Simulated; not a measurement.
# One input, then a changed one: TiSe2

First run: DFT, r2SCAN, all-electron LAPW, scalar-relativistic.

Command: `dft run input.yaml --threads 1 --pin off --max-ram 3072MiB --backend cpu --events-out ev --progress --plain --runs-dir out` It took 100 s on 1 thread of Intel(R) Xeon(R) Platinum 8488C (Sapphire Rapids), with other jobs on the host, peak memory 0.93 GiB.

```yaml
crystal:
  lattice:
    - [3.5589830495, 0.0, 0.0]
    - [-1.7794915248, 3.0821697325, 0.0]
    - [0.0, 0.0, 6.3179701592]
  atoms:
    - { symbol: Ti, position: [0.0, 0.0, 0.0] }
    - { symbol: Se, position: [0.3333333333, 0.6666666667, 0.2404306532] }
    - { symbol: Se, position: [0.6666666667, 0.3333333333, 0.7595693468] }
kpoints:
  mp_grid: { grid: [12, 12, 6] }
  band_path:
    path:
      - [0.0, 0.0, 0.0]
      - [0.5, 0.0, 0.0]
      - [0.3333333333, 0.3333333333, 0.0]
      - [0.0, 0.0, 0.0]
      - [0.0, 0.0, 0.5]
      - [0.5, 0.0, 0.5]
      - [0.3333333333, 0.3333333333, 0.5]
      - [0.0, 0.0, 0.5]
      - [0.5, 0.0, 0.5]
    npoints: 14
scf:
  occupations: { method: fermi_dirac, width: 0.05 }
hamiltonian:
  xc: r2scan
  pseudopotentials: { kind: all_electron, lapw: { basis_error: 0.0005 } }
output:
  forces: true
  stress: true
  eigenvalues: true
  populations: true
```

The cell comes from a relaxation on PAW files under the same functional, begun from a database entry that needn't be the ground state.

It converges in 9 SCF iterations at a pressure of -0.01 GPa, largest force 0.002 eV/Å.

The input is then changed:

```diff
 scf:
-  occupations: { method: fermi_dirac, width: 0.05 }
+  occupations: { method: gaussian, width: 0.025 }
+  mixing: { preconditioner: kerker }
 hamiltonian:
   populations: true
+basis:
+  xc_grid: 1
```

Problem. What does the second run give?

Solution. It converges in 13 SCF iterations at a pressure of -0.02 GPa, largest force 0.002 eV/Å, free energy +0.6 meV/atom against the first run's.
